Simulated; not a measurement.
Na started on a Si site and a C vacancy, 1.89 Å apart on the ideal sites in 4H-SiC, 95 atoms, charge 0

Level of theory: DFT, PBEsol, PAW, plane waves.

Command:

```sh
dft run in.yaml --threads 8 --pin off --max-ram 118750MiB --runs-dir r --events-out ev --progress --plain --backend cuda --devices 0,
```

The input less its lattice and atoms (starting moments on atoms near the defect: 1 μB in all):

```yaml
crystal:
  symmetry: { detect: false }
kpoints:
  mp_grid: { grid: [1, 1, 1], shift: [0.25, 0.25, 0.25] }
hamiltonian:
  xc: pbesol
magnetization:
  spin_polarized: true
scf:
  occupations: { method: fermi_dirac, width: 0.01 }
relax:
  f_tol: 0.03
  max_steps: 80
  escape_saddle: false
  adjacent_minimum: "off"
output:
  forces: true
  eigenvalues: true
  populations: true
```

Start:

```
Si Na C
1.0
     9.23420    0.00000    0.00000
     0.00000   10.66274    0.00000
     0.00000    0.00000   10.07595
Si Na C
47 1 47
Cartesian
  0.0052 0.0289 5.0515
  3.0713 10.6405 5.0433
  1.5429 2.6624 5.0632
  9.2151 5.3479 5.0493
  6.1771 0.0506 5.0635
  4.5948 2.6613 5.0336
  1.5437 7.9932 5.0251
  7.6912 2.6748 5.0594
  6.1756 5.3187 5.0067
  4.6370 7.9964 5.0450
  7.7129 8.0125 5.0360
  0.0145 1.7604 2.5491
  3.0874 1.8044 2.5058
  1.5180 4.4468 2.5434
  0.0152 7.1187 2.4825
  6.1562 1.7694 2.5239
  4.6338 4.4396 2.5477
  3.0998 7.0963 2.4781
  1.5591 9.7849 2.5109
  7.7112 4.4255 2.5003
  6.1767 7.1039 2.5150
  4.6224 9.7814 2.5609
  7.7099 9.7772 2.5322
  1.5548 0.8671 7.5259
  0.0057 3.5698 7.5777
  4.6391 0.8772 7.5679
  3.0572 3.5445 7.5156
  1.5577 6.2120 7.5734
  9.2199 8.8722 7.5801
  7.7031 0.8639 7.5367
  6.1754 3.5378 7.5978
  4.5990 6.2423 7.5315
  3.0594 8.8830 7.5709
  7.7329 6.2595 7.5630
  6.1480 8.9009 7.5320
  0.0304 10.6425 10.0735
  3.0816 10.6269 0.0197
  1.5351 2.6406 10.0448
  0.0123 5.3046 0.0238
  6.1876 10.6218 10.0328
  4.6097 2.6397 10.0721
  3.0824 5.3315 0.0181
  1.5441 7.9844 10.0729
  7.7386 2.6542 0.0197
  6.1151 5.3256 0.0039
  4.6271 8.0049 10.0731
  7.6948 8.0033 10.0706
  3.0784 5.3355 5.0056
  0.0004 10.6484 1.8845
  3.0643 0.0138 1.8942
  1.5434 2.6267 1.9035
  9.2331 5.3263 1.8673
  6.1454 0.0046 1.8935
  4.6603 2.6249 1.8440
  3.1037 5.3413 1.8803
  1.5249 7.9668 1.9038
  7.7156 2.6813 1.8745
  6.1568 5.3572 1.8564
  4.5868 7.9838 1.9174
  7.7110 7.9838 1.8995
  0.0517 0.0240 6.9562
  3.0312 10.6325 6.9257
  1.5489 2.6805 6.9049
  9.2124 5.3340 6.9256
  6.2106 10.6531 6.9100
  4.6105 2.6677 6.9110
  1.5522 7.9902 6.9284
  7.7123 2.6958 6.9392
  6.1798 5.3898 6.9122
  4.6132 7.9941 6.9173
  7.6858 8.0217 6.9441
  0.0277 1.7821 4.4206
  3.0778 1.7801 4.4153
  1.5414 4.4490 4.4035
  0.0221 7.1087 4.4163
  6.1325 1.7817 4.4397
  4.6385 4.4635 4.4060
  3.0531 7.1144 4.4319
  1.5492 9.7834 4.3892
  7.6981 4.4498 4.4295
  6.1502 7.1318 4.4110
  4.6111 9.7735 4.4037
  7.6862 9.7568 4.3650
  1.5391 0.8945 9.4920
  9.2022 3.5640 9.4361
  4.5816 0.9050 9.4365
  3.1176 3.5557 9.4607
  1.5448 6.2312 9.4529
  0.0018 8.8634 9.4513
  7.6691 0.8902 9.4826
  6.1732 3.5534 9.4245
  4.5981 6.1899 9.4883
  3.0929 8.8995 9.4589
  7.6878 6.2623 9.4734
  6.1992 8.8675 9.4418
```

Steps:

| step | energy less the first (eV) | largest force component (eV/Å) |
| --- | --- | --- |
| start | 0.000 | 5.537 |
| 1 | -2.874 | 2.925 |
| 2 | -4.301 | 0.806 |
| 3 | -4.411 | 0.218 |
| 4 | -4.431 | 0.059 |
| 5 | -4.433 | 0.009 |

End:

```xyz
95
Lattice="9.2342 0.0000 0.0000 0.0000 10.6627 0.0000 0.0000 0.0000 10.0759" Properties=species:S:1:pos:R:3 pbc="T T T"
Si    9.2226   10.6568    5.0281
Si    3.0829   10.6587    5.0193
Si    1.5287    2.6551    5.0073
Si    0.0211    5.3421    5.0123
Si    6.1778   10.6602    5.0283
Si    4.6343    2.6557    5.0081
Si    1.5631    8.0066    5.0004
Si    7.6997    2.6766    5.0244
Si    6.1514    5.3341    5.0109
Si    4.6090    8.0072    5.0014
Si    7.7019    7.9882    5.0165
Si    0.0027    1.7752    2.5242
Si    3.0816    1.7753    2.5132
Si    1.5325    4.4352    2.5262
Si    0.0083    7.1089    2.5109
Si    6.1603    1.7777    2.5237
Si    4.6349    4.4351    2.5256
Si    3.0838    7.1222    2.5454
Si    1.5413    9.7695    2.5245
Si    7.7014    4.4508    2.5257
Si    6.1585    7.1088    2.5116
Si    4.6241    9.7708    2.5245
Si    7.6993    9.7719    2.5150
Si    1.5458    0.8815    7.5544
Si    9.2328    3.5547    7.5583
Si    4.6145    0.8846    7.5548
Si    3.0823    3.4842    7.6267
Si    1.4844    6.2630    7.6259
Si    9.2342    8.8833    7.5540
Si    7.7006    0.8892    7.5584
Si    6.1658    3.5487    7.5583
Si    4.6767    6.2564    7.6258
Si    3.0821    8.8922    7.5564
Si    7.6953    6.2345    7.5557
Si    6.1623    8.8879    7.5546
Si    0.0022   10.6620    0.0007
Si    3.0817    0.0008    0.0048
Si    1.5291    2.6550    0.0084
Si    9.2260    5.3261    0.0062
Si    6.1619    0.0005    0.0006
Si    4.6339    2.6549    0.0085
Si    3.0815    5.3321    0.0399
Si    1.5426    8.0139    0.0103
Si    7.6990    2.6641    0.0078
Si    6.1729    5.3253    0.0076
Si    4.6221    8.0143    0.0101
Si    7.6987    7.9988    0.0012
Na    3.0884    5.3167    5.3879
C     0.0038   10.6619    1.8837
C     3.0827   10.6573    1.8885
C     1.5435    2.6556    1.8756
C     0.0006    5.3370    1.8714
C     6.1619    0.0006    1.8837
C     4.6208    2.6554    1.8750
C     3.0837    5.3312    1.9060
C     1.5391    7.9986    1.8750
C     7.6995    2.6701    1.8922
C     6.1681    5.3375    1.8725
C     4.6286    7.9988    1.8755
C     7.7003    7.9973    1.8818
C     0.0047   10.6596    6.9214
C     3.0812    0.0011    6.9167
C     1.5458    2.6858    6.9175
C     0.0245    5.3353    6.9204
C     6.1588    0.0067    6.9211
C     4.6165    2.6860    6.9170
C     1.5590    7.9853    6.9155
C     7.7012    2.6679    6.9214
C     6.1428    5.3190    6.9175
C     4.6071    7.9875    6.9163
C     7.6982    7.9976    6.9134
C     9.2138    1.7483    4.4186
C     3.0812    1.7721    4.4073
C     1.3528    4.3272    4.3338
C     0.0097    7.1150    4.4037
C     6.1796    1.7566    4.4166
C     4.8232    4.3232    4.3303
C     3.0870    7.3114    4.3429
C     1.5215    9.7990    4.4175
C     7.7060    4.4604    4.4202
C     6.1610    7.1135    4.4058
C     4.6462    9.8030    4.4173
C     7.6996    9.7557    4.4084
C     1.5429    0.8864    9.4426
C     0.0023    3.5543    9.4479
C     4.6204    0.8866    9.4430
C     3.0815    3.5549    9.4731
C     1.5459    6.2208    9.4717
C     0.0023    8.8846    9.4418
C     7.6997    0.8906    9.4499
C     6.1608    3.5534    9.4481
C     4.6196    6.2208    9.4724
C     3.0823    8.8883    9.4465
C     7.6984    6.2223    9.4367
C     6.1617    8.8863    9.4413
```

The run converged.

Time: 15 s of wall time on one NVIDIA GB300 with 8 processor threads, on a host shared with other runs; peak host memory 1.9 GiB.

(1) How much energy did the relaxation gain, and which atom moved most?

The moment started at 1 μB and ended at 1.0 μB; no other spin state is shown. The one k point has no symmetry partners, which can distort the end along one axis.

Answers

(1) 4.43 eV in 5 steps, from a start with small random displacements; atom 48 (Na) moved 0.38 Å, the median atom 0.03 Å (drift of the whole cell removed).
